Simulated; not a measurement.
**Structure search: one ScInTeSe candidate**

All numbers below come from DFT PBE, scalar-relativistic, plane waves, PAW. Cutoff 420 eV, Gaussian smearing, Γ-centred meshes. Cell and atoms relax first on a coarse mesh, the cell is then made exact in the group found at 0.06 to 0.08 Å, and last on a converged mesh; the steps can't lower the symmetry of their start. No spin polarisation.

This trial cell of ScInTeSe was written down by chemical analogy (P3m1, No. 156). Its size is a guess.

Space group P3m1 (No. 156). a = 4.050 Å, b = 4.050 Å, c = 7.150 Å, α = 90.00°, β = 90.00°, γ = 120.00°
```json
{"atom": "Sc", "site": "1a", "symmetry": "3m.", "x": "0.0000", "y": "0.0000", "z": "0.0000"}
{"atom": "In", "site": "1a", "symmetry": "3m.", "x": "0.0000", "y": "0.0000", "z": "0.5000"}
{"atom": "Te", "site": "1b", "symmetry": "3m.", "x": "0.3333", "y": "0.6667", "z": "0.2350"}
{"atom": "Se", "site": "1c", "symmetry": "3m.", "x": "0.6667", "y": "0.3333", "z": "0.8000"}
```

Energies over the elements count from the elements' standard structures at the same level, with no fitted energy shifts.

Problem. Which structure results?

Solution. The symmetry stays P3m1 (No. 156). The volume per atom grows by 15.1 %, from 25.4 to 29.2 Å³. The shortest distance goes from 2.74 Å (Sc–Se) to 2.72 Å (Sc–Se). The ratio c/a of the conventional cell changes by a factor of 1.12. Conventional cell: a = 4.084 Å, c = 8.095 Å. Sc has 3 Se at 2.72 Å, 3 Te at 2.98 Å, 2 In at 3.96–4.13 Å and 6 Sc at 4.08 Å; In is surrounded by 3 Te at 3.31 Å, 3 Se at 3.51 Å, 2 Sc at 3.96–4.13 Å and 6 In at 4.08 Å; Te has 3 Sc at 2.98 Å and 3 In at 3.31 Å; Se has 3 Sc at 2.72 Å and 3 In at 3.51 Å.

```yaml
crystal:
  lattice:
    - [4.08375, 0.00000, 0.00000]
    - [-2.04187, 3.53663, 0.00000]
    - [0.00000, 0.00000, 8.09460]
  atoms:
    - { symbol: Sc, position: [0.00000, 0.00000, 0.99183] }
    - { symbol: In, position: [0.00000, 0.00000, 0.50258] }
    - { symbol: Te, position: [0.33333, 0.66667, 0.21644] }
    - { symbol: Se, position: [0.66667, 0.33333, 0.82415] }
```

Problem. How does it come out in energy, and is it a metal?

Solution. The energy over the elements is −1.00 eV/atom and the gap on the 12×12×6 mesh of the 4-atom cell is 0 eV (a metal).

The last run used Gaussian smearing of 0.10 eV. Spin–orbit coupling, which can matter for Te, is left out. The reference forms of Se and Te are held partly by dispersion forces, which this level lacks. A structure relaxed within its symmetry needn't be a true minimum. Another cell of the same search, in P-6m2, lies 18 meV/atom lower, so this cell isn't the stable form at this level.

Wall time of the runs, where recorded: PBE single point (4 atoms), 19 s; PBE cell relaxation (3 runs, 4 to 8 atoms), 23 s to 6.3 min each. They ran on one thread of Intel Xeon at 2.7 GHz. Launch command: `dft run input.yaml --threads 1 --pin off --max-ram 2560MiB --backend cpu --events-out ev --progress --plain --runs-dir out`. Each time covers all that its run computed. The hosts were shared, so the times are rough. The program was a development build.
